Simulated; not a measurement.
Computed with DFT PBE, scalar-relativistic, plane waves, PAW. All cells share a 420 eV cutoff and Γ-centred k meshes spaced at most about 0.3 Å⁻¹ (about 0.25 or finer for metals, 2π included). No spin polarisation.

These are static total energies at zero pressure.

Question: Which of these relaxed structures of AlAs₅ is the lowest in energy?
A.

```
CELL_PARAMETERS angstrom
4.36993 0.00000 0.00000
-2.18497 3.78447 0.00000
0.00000 0.00000 8.85507
ATOMIC_POSITIONS crystal
Al 0.00000 0.00000 0.00000
As 0.33333 0.66667 0.36098
As 0.33333 0.66667 0.63902
As 0.00000 0.00000 0.70257
As 0.00000 0.00000 0.29742
As 0.66667 0.33333 0.00000
```

B.

```
CELL_PARAMETERS angstrom
5.36377 0.00000 0.00000
-2.68189 4.64516 0.00000
0.00000 0.00000 5.13920
ATOMIC_POSITIONS crystal
Al 0.00000 0.00000 0.00000
As 0.33333 0.66667 0.00000
As 0.66667 0.33333 0.00000
As 0.50000 0.00000 0.50000
As 0.50000 0.50000 0.50000
As 0.00000 0.50000 0.50000
```

Answer: A. The other, B, lies 0.43 eV/atom higher. Forms: A P-6m2; B CaCu5 type, P6/mmm. Counting As atoms around Al (those within 1.25 times the shortest such distance or 1.15 times the sum of covalent radii; a plus sign parts nearer from farther groups; the shortest distance is added where it is long for a bond): A has Al 5; B has Al 6+12 from 3.1 Å. A holds As–As nets (shortest 2.46 Å); in B the shortest As–As distance is 2.68 Å, near bonding range too. Both come from invented guesses. The lowest form computed isn't among them: it has space group P-3m1 (No. 164), 24.0 Å³/atom and lies 170 meV/atom below the best shown. Even the lowest of the cells shown lies +0.09 eV/atom against the elements.

Cells relaxed within their symmetry can be saddle points. Some types were kept out of the candidates beforehand, so the set may lack a known form.
